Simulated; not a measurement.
A relaxed cell of Zr3F2 is given with its symmetry left out. The cell was found from a structure generator's guess, not taken from experiment.

Level of theory: DFT PBE, scalar-relativistic, plane waves, PAW. Cutoff 420 eV, Γ-centred mesh, Gaussian smearing, no spin polarisation.

```cif
data_structure
_symmetry_space_group_name_H-M 'P 1'
_symmetry_Int_Tables_number 1
_cell_length_a 4.5075
_cell_length_b 4.5075
_cell_length_c 4.5075
_cell_angle_alpha 90.000
_cell_angle_beta 90.000
_cell_angle_gamma 90.000
_cell_volume 91.58
loop_
_atom_site_label
_atom_site_type_symbol
_atom_site_fract_x
_atom_site_fract_y
_atom_site_fract_z
_atom_site_occupancy
Zr1 Zr 0.00000 0.50000 0.50000 1
Zr2 Zr 0.50000 0.00000 0.50000 1
Zr3 Zr 0.50000 0.50000 0.00000 1
F1 F 0.50000 0.50000 0.50000 1
F2 F 0.00000 0.00000 0.00000 1
```

The zero of energy is the elements' standard structures at the same level (F₂ as a molecule); no fitted shifts are applied.

Q: What space group does it have?

A: Pm-3m (No. 221). Conventional cell: a = 4.508 Å. Around Zr lie 2 F at 2.25 Å, 4 F at 3.19 Å and 8 Zr at 3.19 Å; around F on its first site lie 6 Zr at 2.25 Å; around F on its second site lie 12 Zr at 3.19 Å.

Q: What is its formation energy per atom?

A: −0.44 eV/atom.

Q: Is it a metal?

A: Yes, bands cross the Fermi level on the 8×8×8 mesh.

The last run used an 8×8×8 mesh for its 5-atom cell and Gaussian smearing of 0.10 eV. The cell is a metal run without spin; a magnetic state may lie lower. Symmetry constrained the relaxation, so the result can be a saddle point. Another cell of Zr3F2 relaxed alike, in R32, lies 0.58 eV/atom lower, so this cell isn't the stable form at this level.

Wall time of the runs with 5 atoms in the input, where recorded: PBE single point (2 runs), 2.4 to 11 s each; PBE cell relaxation (3 runs), 26 s to 4.3 min each. They ran on one thread of Intel Xeon Platinum 8259CL (Skylake/Cascade Lake). Launch command: `dft run input.yaml --threads 1 --pin off --max-ram 2560MiB --backend cpu --events-out ev --progress --plain --runs-dir out`. Each time covers all that its run computed. The hosts were shared, and the program was a development build.
